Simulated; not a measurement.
Write the native input for the program that does the following.

```yaml
Task: relaxation of cell and atoms
Functional: LDA
Potentials_or_basis: all-electron LAPW, scalar-relativistic
Basis_error_allowed: 0.002 eV/atom
k_mesh: 7 × 7 × 7
Occupations: fermi-dirac, width 0.05 eV
Spin: no spin polarisation
```

Crystal: WS2.

```
CELL_PARAMETERS angstrom
-2.18592 2.18592 3.19240
2.18592 -2.18592 3.19240
2.18592 2.18592 -3.19240
ATOMIC_POSITIONS crystal
W 0.00000 0.00000 0.00000
S 0.75000 0.25000 0.50000
S 0.50000 0.50000 0.00000
```

The cell was built by a generator and needn't be a form met in nature.

These files were run (other wordings do the same):

input.yaml

```yaml
crystal:
  lattice:
    - [-2.18592049, 2.18592049, 3.19239876]
    - [2.18592049, -2.18592049, 3.19239876]
    - [2.18592049, 2.18592049, -3.19239876]
  atoms:
    - { symbol: W, position: [0.0, 0.0, 0.0] }
    - { symbol: S, position: [0.75, 0.25, 0.5] }
    - { symbol: S, position: [0.5, 0.5, 0.0] }
kpoints:
  mp_grid: { grid: [7, 7, 7] }
scf:
  occupations: { method: fermi_dirac, width: 0.05 }
hamiltonian:
  xc: lda
  pseudopotentials: { kind: all_electron, lapw: { basis_error: 0.002 } }
output:
  forces: true
  stress: true
relax:
  f_tol: 0.005
  max_steps: 60
  cell: {}
```

Potentials or basis: all-electron LAPW, scalar-relativistic.

Run with:

```bash
$ dft run input.yaml --threads 2 --pin off --max-ram 6144MiB --backend cpu --events-out ev --progress --plain --runs-dir out
```

Results of the run:

The relaxed volume is 15.80 Å³/atom, the relaxed cell is a = 4.740 Å, b = 4.740 Å, c = 4.740 Å, α = 137.86°, β = 137.86°, γ = 61.12° and the space group after relaxing (to 0.05 Å) is I-4m2 (No. 119). The energy gained by relaxing is 918.8 meV/atom. The ionic steps are 16. The pressure after relaxing is 0.0 GPa and the band gap on the k mesh is none (metal or under the smearing width).

Caveat: the k mesh is thin for a metal, which can move the energy by tens of meV per atom; the volume moved by over 15 %.

Wall time 5.8 min on 2 threads of Arm Neoverse N1 (shared host), peak memory 0.39 GiB.
